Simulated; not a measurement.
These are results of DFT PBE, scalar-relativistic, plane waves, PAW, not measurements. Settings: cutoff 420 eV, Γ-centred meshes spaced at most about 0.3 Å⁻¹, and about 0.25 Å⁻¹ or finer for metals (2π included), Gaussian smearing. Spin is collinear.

All energies are static (0 K, no zero-point motion).

Question: Order these relaxed structures of Mn2VO3 by energy, lowest first, with the energy over the lowest of them.
A.
(opposed, unequal moments (Mn +2.4, V -0.4 μB))
```
Mn V O
1.0
     2.82129    0.00000    0.00000
     0.00000    2.82129    0.00000
     0.00000    0.00000    7.79014
Mn V O
2 1 3
Direct
  0.00000 0.00000 0.90429
  0.50000 0.50000 0.54155
  0.50000 0.50000 0.29344
  0.00000 0.00000 0.60579
  0.00000 0.00000 0.23369
  0.50000 0.50000 0.92125
```

B.
(opposed moments near 2.4 μB)
```
V Mn O
1.0
     3.86448    0.00000    0.00000
     0.00000    3.86449    0.00000
     0.00000    0.00000    4.01653
V Mn O
1 2 3
Cartesian
  0.0000 0.0000 2.0083
  1.9322 0.0000 0.0000
  0.0000 1.9322 0.0000
  1.9322 1.9322 0.0000
  1.9322 0.0000 2.0083
  0.0000 1.9322 2.0083
```

C.
(opposed, unequal moments (Mn +2.5, V -0.9 μB))
```
Mn V O
1.0
     3.88750    0.00000    0.00000
     0.00000    3.88750    0.00000
     0.00000    0.00000    3.97831
Mn V O
2 1 3
Direct
  0.00000 0.50000 0.00000
  0.50000 0.00000 0.00000
  0.00000 0.00000 0.50000
  0.50000 0.50000 0.00000
  0.00000 0.50000 0.50000
  0.50000 0.00000 0.50000
```

Answer: C (0 meV/atom), B (18 meV/atom), A (147 meV/atom). Forms: C P4/mmm; B P4/mmm; A P4mm. Counting O atoms around Mn and V (those within 1.25 times the shortest such distance or 1.15 times the sum of covalent radii; a plus sign parts nearer from farther groups; a slash parts the counts of unlike sites): C has Mn 4, V 4; B has Mn 4, V 4; A has Mn 4/4+1, V 4. All come from invented guesses.

For metals, differences of a few meV/atom aren't resolved. In such compounds of Mn and V a zero gap at this level may well be an artefact, since no Hubbard U is applied. The magnetic state reached may not be the lowest. Cells relaxed within their symmetry can be saddle points. Some structure types and database cells were kept out of the candidates from the start, so a known form may be missing.
